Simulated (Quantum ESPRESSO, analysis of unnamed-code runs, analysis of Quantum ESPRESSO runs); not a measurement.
# Sb on a Ga site in GaAs: charge-transition level, PBE (Quantum ESPRESSO), part 2 of 4

How near does this set-up come to the measured charge-transition level? Subject: Sb on a Ga site in GaAs. Set-up: PBE, GBRV 1.5 PBE, 32-site cell, PBE lattice, k: the single point 1/4 1/4 1/4 then 2x2x2 shifted, dielectric constants 10.9 and 12.9 (handbook). The model is a cell of 32 host atoms with 1 Ga taken out and 1 Sb put in. The level is the Fermi energy at which two charge states have equal formation energy, after a correction for the images of the charge. A local or semilocal functional is the cheapest first rung.

Quantum ESPRESSO 7.5; PBE, GBRV 1.5 PBE, 32-site cell, PBE lattice, k: the single point 1/4 1/4 1/4 then 2x2x2 shifted, dielectric constants 10.9 and 12.9 (handbook).

So far: The starting structure; Relaxation, charge +1.

## (3) Single point, charge +1

The relaxed structure is kept, and the final numbers are taken at the final level and k-points.

This step: Quantum ESPRESSO plane-wave DFT, PBE, GBRV 1.5 PBE potentials; single point of a defect supercell.

Contents of pw.in:

```
&CONTROL
  calculation = 'scf'
  prefix = 'pwscf'
  outdir = './tmp'
  pseudo_dir = './pseudo'
  tprnfor = .true.
  disk_io = 'low'
/
&SYSTEM
  ibrav = 0
  nat = 32
  ntyp = 3
  ecutwfc = 45
  ecutrho = 360
  nbnd = 194
  occupations = 'smearing'
  smearing = 'fd'
  degauss = 0.00073499
  nspin = 2
  starting_magnetization(1) = 0.0263
  starting_magnetization(2) = 0.0333
  starting_magnetization(3) = 0.1
  tot_magnetization = 1
  tot_charge = 1
  nosym = .true.
/
&ELECTRONS
  conv_thr = 3d-08
  electron_maxstep = 100
  mixing_beta = 0.3
/
ATOMIC_SPECIES
Ga    69.7230 ga_pbe_v1.4.uspp.F.UPF
Sb   121.7600 sb_pbe_v1.4.uspp.F.UPF
As    74.9216 as_pbe_v1.uspp.F.UPF
CELL_PARAMETERS angstrom
  -5.7368700154    5.7368700154   -5.7368700154
   5.7368700154    5.7368700154    5.7368700154
   5.7368700154   -5.7368700154   -5.7368700154
ATOMIC_POSITIONS crystal
Ga    -0.0061399490   -0.0074971273   -0.0051850916
Ga    -0.0061078644    0.2447204549    0.7423306419
[... 1 atom line left out ...]
Ga    -0.0024888516    0.7554536142    0.2501641366
[... 1 atom line left out ...]
Ga     0.2492080342    0.2481927921    0.5061826010
Sb     0.2499818647    0.4998710347    0.2500004830
[... 2 atom lines left out ...]
Ga     0.5051174614    0.2474644964    0.2501904902
Ga     0.5047062090    0.5002239585   -0.0021313250
[... 4 atom lines left out ...]
Ga     0.7573483475    0.7527935637    0.5024814846
[... 2 atom lines left out ...]
As    -0.0205902070    0.5001698205    0.2504695933
[... 2 atom lines left out ...]
As     0.2495822865    0.2289385669    0.2504296783
As     0.2493552155    0.5004823197   -0.0209372151
[... 4 atom lines left out ...]
As     0.5203739038    0.7711600942    0.5212244287
[... 3 atom lines left out ...]
As     0.7476667319    0.7510050577    0.2500650987
K_POINTS automatic
2 2 2 1 1 1
```

Contents of pp_potential.in:

```
&INPUTPP
  prefix = 'pwscf'
  outdir = './tmp'
  filplot = 'potential.dat'
  plot_num = 11
/
&PLOT
  nfile = 1
  filepp(1) = 'potential.dat'
  iflag = 3
  output_format = 6
  fileout = 'potential.cube'
/
```

Command:

```console
> OMP_NUM_THREADS=1 mpirun -n 4 pw.x -nk 2 -in pw.in > pw.out
> OMP_NUM_THREADS=1 mpirun -n 4 pp.x -in pp_potential.in > pp_potential.out
```

The log of the run:

```text
[banner, memory and clock lines left out]
          URL

     bravais-lattice index     =            0
     lattice parameter (alat)  =      18.7774  a.u.
     unit-cell volume          =    5096.6126 (a.u.)^3
     number of atoms/cell      =           32
     number of atomic types    =            3
     number of electrons       =       379.00 (up: 190.00, down: 189.00)
     number of Kohn-Sham states=          194
     kinetic-energy cutoff     =      45.0000  Ry
     charge density cutoff     =     360.0000  Ry
     scf convergence threshold =      3.0E-08
     mixing beta               =       0.3000
     number of iterations used =            8  plain     mixing
     Exchange-correlation= SLA  PW   PBE  PBE
                           (   1   4   3   4   0   0   0)

     celldm(1)=  18.777359  celldm(2)=   0.000000  celldm(3)=   0.000000
     celldm(4)=   0.000000  celldm(5)=   0.000000  celldm(6)=   0.000000

     crystal axes: (cart. coord. in units of alat)
               a(1) = (  -0.577350   0.577350  -0.577350 )
               a(2) = (   0.577350   0.577350   0.577350 )
               a(3) = (   0.577350  -0.577350  -0.577350 )

     reciprocal axes: (cart. coord. in units 2 pi/alat)
               b(1) = (  0.000000  0.866025 -0.866025 )
               b(2) = (  0.866025  0.866025 -0.000000 )
               b(3) = (  0.866025  0.000000 -0.866025 )

     PseudoPot. # 1 for Ga read from file:
     ga_pbe_v1.4.uspp.F.UPF
     Pseudo is Ultrasoft + core correction, Zval = 19.0
     Generated by new atomic code, or converted to UPF format
     Using radial grid of  871 points,  6 beta functions with:
                l(1) =   0
                l(2) =   0
                l(3) =   1
                l(4) =   1
                l(5) =   2
                l(6) =   2
     Q(r) pseudized with  8 coefficients,  rinner =    1.250   1.250   1.250
                                                       1.250   1.250

     PseudoPot. # 2 for Sb read from file:
     sb_pbe_v1.4.uspp.F.UPF
     Pseudo is Ultrasoft + core correction, Zval = 15.0
     Generated by new atomic code, or converted to UPF format
     Using radial grid of  891 points,  6 beta functions with:
                l(1) =   0
                l(2) =   0
                l(3) =   1
                l(4) =   1
[...]
Q(r) pseudized with  8 coefficients,  rinner =    1.350   1.350   1.350
                                                       1.350   1.350

     PseudoPot. # 3 for As read from file:
     as_pbe_v1.uspp.F.UPF
     Pseudo is Ultrasoft + core correction, Zval =  5.0
     Generated by new atomic code, or converted to UPF format
     Using radial grid of  875 points,  6 beta functions with:
[...]
l(2) =   0
                l(3) =   1
                l(4) =   1
                l(5) =   2
                l(6) =   2
     Q(r) pseudized with  8 coefficients,  rinner =    1.300   1.300   1.300
                                                       1.300   1.300

     atomic species   valence    mass     pseudopotential
     Ga               19.00    69.72300     Ga( 1.00)
     Sb               15.00   121.76000     Sb( 1.00)
     As                5.00    74.92160     As( 1.00)

     Starting magnetic structure
     atomic species   magnetization
     Ga              0.026
     Sb              0.033
     As              0.100

     No symmetry found

   Cartesian axes

     site n.     atom                  positions (alat units)
         1        Ga     tau(   1) = (  -0.0037772  -0.0048798   0.0022100  )
         2        Ga     tau(   2) = (   0.5734006  -0.2908218  -0.2837690  )
         3        Ga     tau(   3) = (   0.5825820  -0.0046460  -0.0018076  )
         4        Ga     tau(   4) = (   0.5820306   0.2902921   0.2931660  )
         5        Ga     tau(   5) = (   0.2891414  -0.2889344  -0.5771205  )
         6        Ga     tau(   6) = (   0.2916585  -0.0050702  -0.2928308  )
         7        Sb     tau(   7) = (   0.2886114   0.2885899  -0.0000643  )
         8        Ga     tau(   8) = (   0.2912587   0.5816798   0.2938896  )
         9        Ga     tau(   9) = (   0.0053758   0.0041156  -0.5750979  )
        10        Ga     tau(  10) = (  -0.0043085   0.2900558  -0.2932036  )
        11        Ga     tau(  11) = (  -0.0038183   0.5814272  -0.0013573  )
        12        Ga     tau(  12) = (   0.5821935   0.2864923  -0.2931605  )
        13        Ga     tau(  13) = (  -0.2884876   0.2880938  -0.5773287  )
        14        Ga     tau(  14) = (  -0.2896972   0.5725862  -0.2839322  )
        15        Ga     tau(  15) = (   0.2886928   0.2885221  -0.5767666  )
        16        Ga     tau(  16) = (   0.2874781   0.5817730  -0.2927375  )
        17        As     tau(  17) = (   0.4342073  -0.4314947  -0.4346389  )
        18        As     tau(  18) = (   0.4319038  -0.1443270  -0.1420547  )
        19        As     tau(  19) = (   0.4452696   0.1322767   0.1560523  )
        20        As     tau(  20) = (   0.4316498   0.4308533   0.4330800  )
        21        As     tau(  21) = (   0.1446433  -0.1465009  -0.4343072  )
        22        As     tau(  22) = (   0.1326670   0.1316885  -0.1565043  )
[...]
absolute magnetization    =     1.07 Bohr mag/cell

     iteration # 11     ecut=    45.00 Ry     beta= 0.30
     Davidson diagonalization with overlap
     ethr =  2.79E-09,  avg # of iterations =  2.0

     total energy              =   -7060.65267779 Ry
     estimated scf accuracy    <       0.00000053 Ry

     total magnetization       =     1.00 Bohr mag/cell
     absolute magnetization    =     1.07 Bohr mag/cell

     iteration # 12     ecut=    45.00 Ry     beta= 0.30
     Davidson diagonalization with overlap
     ethr =  1.39E-10,  avg # of iterations =  5.4

     total energy              =   -7060.65267871 Ry
     estimated scf accuracy    <       0.00000024 Ry

     total magnetization       =     1.00 Bohr mag/cell
     absolute magnetization    =     1.06 Bohr mag/cell

     iteration # 13     ecut=    45.00 Ry     beta= 0.30
     Davidson diagonalization with overlap
     ethr =  6.23E-11,  avg # of iterations =  4.1

     total energy              =   -7060.65267899 Ry
     estimated scf accuracy    <       0.00000005 Ry

     total magnetization       =     1.00 Bohr mag/cell
     absolute magnetization    =     1.06 Bohr mag/cell

     iteration # 14     ecut=    45.00 Ry     beta= 0.30
     Davidson diagonalization with overlap
     ethr =  1.40E-11,  avg # of iterations =  5.1

     Magnetic moment per site  (integrated on atomic sphere of radius R)
     atom   1 (R=0.102)  charge= 17.0502  magn=  0.0014
     atom   2 (R=0.102)  charge= 17.0502  magn=  0.0014
     atom   3 (R=0.102)  charge= 17.0498  magn=  0.0015
     atom   4 (R=0.102)  charge= 17.0496  magn=  0.0014
     atom   5 (R=0.102)  charge= 17.0580  magn=  0.0084
     atom   6 (R=0.102)  charge= 17.0502  magn=  0.0014
     atom   7 (R=0.112)  charge= 12.1556  magn=  0.0834
     atom   8 (R=0.102)  charge= 17.0504  magn=  0.0015
     atom   9 (R=0.102)  charge= 17.0497  magn=  0.0014
     atom  10 (R=0.102)  charge= 17.0498  magn=  0.0014
[...]
atom  28 (R=0.102)  charge=  2.7243  magn=  0.0780
     atom  29 (R=0.102)  charge=  2.7438  magn=  0.0054
     atom  30 (R=0.102)  charge=  2.7439  magn=  0.0054
     atom  31 (R=0.102)  charge=  2.7439  magn=  0.0054
     atom  32 (R=0.102)  charge=  2.7442  magn=  0.0053

     End of self-consistent calculation

 ------ SPIN UP ------------

          k = 0.4330 0.4330-0.4330 ( 25972 PWs)   bands (ev):

   -87.3295 -87.3286 -87.3285 -87.3283 -87.3280 -87.3279 -87.3278 -87.3277
   -87.3275 -87.3273 -87.3271 -87.3258 -87.3181 -87.3179 -87.3177 -87.3177
   -87.3171 -87.3170 -87.3165 -87.3164 -87.3163 -87.3161 -87.3160 -87.3154
   -87.3152 -87.3148 -87.3148 -87.3147 -87.3141 -87.3138 -87.3137 -87.3135
   -87.3131 -87.3130 -87.3130 -87.3119 -87.2578 -87.2574 -87.2566 -87.2565
   -87.2565 -87.2563 -87.2538 -87.2527 -87.2526 -22.4102 -22.4097 -22.4095
   -22.3978 -22.3977  -7.8152  -7.8056  -7.8052  -7.8051  -7.8030  -7.8026
    -7.8023  -7.8015  -7.8013  -7.7968  -7.7965  -7.7959  -7.7579  -7.7563
    -7.7560  -7.7559  -7.7166  -7.7163  -7.7158  -7.7151  -7.7151  -7.7148
    -7.7139  -7.7138  -7.7063  -7.7063  -7.7043  -7.7041  -7.7040  -7.6993
[...]
8.1373   8.5746

          k = 0.0000 0.4330 0.0000 ( 26027 PWs)   bands (ev):

[...]
8.8273   8.8287

          k = 0.0000 0.0000-0.4330 ( 26027 PWs)   bands (ev):

[...]
8.8271   8.8286

          k =-0.4330 0.0000 0.0000 ( 26027 PWs)   bands (ev):

[...]
8.8262   8.8298

 ------ SPIN DOWN ----------

          k = 0.4330 0.4330-0.4330 ( 25972 PWs)   bands (ev):

[...]
8.1749   8.6254

          k = 0.0000 0.4330 0.0000 ( 26027 PWs)   bands (ev):

[...]
8.8549   8.8562

          k = 0.0000 0.0000-0.4330 ( 26027 PWs)   bands (ev):

[...]
8.8547   8.8559

          k =-0.4330 0.0000 0.0000 ( 26027 PWs)   bands (ev):

[...]
2.1058   2.2941   2.2943   2.3040   3.1429   3.1446   3.2319   3.2925
     3.7500   3.9203   3.9223   3.9775   4.3909   4.4041   4.4065   4.6117
     4.6234   4.6298   4.6310   4.6487   4.6749   4.6763   4.7135   4.7323
     4.7337   4.7503   4.8395   5.5708   5.6021   5.6027   5.7014   5.7269
     5.7559   5.7569   5.8618   6.2613   6.2617   7.8941   8.3113   8.7728
     8.8539   8.8570

     the spin up/dw Fermi energies are     7.9216    6.6980 ev

!    total energy              =   -7060.65267911 Ry
     estimated scf accuracy    <       0.00000001 Ry
     smearing contrib. (-TS)   =      -0.00000000 Ry
     internal energy E=F+TS    =   -7060.65267911 Ry

     The total energy is F=E-TS. E is the sum of the following terms:
     one-electron contribution =   -6287.49175550 Ry
     hartree contribution      =    3268.16647861 Ry
     xc contribution           =   -1276.71741585 Ry
     ewald contribution        =   -2764.60998636 Ry

     total magnetization       =     1.00 Bohr mag/cell
     absolute magnetization    =     1.06 Bohr mag/cell

     convergence has been achieved in  14 iterations

     Forces acting on atoms (cartesian axes, Ry/au):

     atom    1 type  1   force =     0.00066339    0.00068905   -0.00025309
     atom    2 type  1   force =     0.00083352   -0.00016744   -0.00108887
     atom    3 type  1   force =    -0.00085158    0.00070302    0.00047465
     atom    4 type  1   force =    -0.00082347   -0.00005926   -0.00046212
     atom    5 type  1   force =     0.00039970   -0.00001580    0.00017255
     atom    6 type  1   force =    -0.00076142    0.00120332    0.00084511
     atom    7 type  2   force =     0.00035118   -0.00003934   -0.00002092
     atom    8 type  1   force =    -0.00003520   -0.00074970   -0.00120140
     atom    9 type  1   force =    -0.00106510   -0.00101544   -0.00022425
     atom   10 type  1   force =     0.00077286   -0.00011068    0.00109952
[...]
atom   28 type  3   force =     0.00295503    0.00306989   -0.00258276
     atom   29 type  3   force =    -0.00127641   -0.00089683    0.00152913
     atom   30 type  3   force =    -0.00120585   -0.00112540    0.00112882
     atom   31 type  3   force =    -0.00118960    0.00140562   -0.00150546
     atom   32 type  3   force =    -0.00127895    0.00103746   -0.00144338

     Total force =     0.013410     Total SCF correction =     0.000489
```

Read from the output:

- total moment: 1.0000 μB
- integral of the absolute spin density: 1.064 μB

(Part 2 of 4 ends here.)

[Logs are printed without paths, hosts, clocks, repeated set-up lines and the standing remarks that a program may print on its own settings, such as how far it seeks lower states.]

[Hosts, paths, dates, database ids (printed as entryN), source tags and the programs' standing remarks are cut or masked in the printed files.]

[For some hosts the program warned that the k-mesh of the response run may be too coarse for force constants and the static dielectric constant; such warnings are not shown here.]
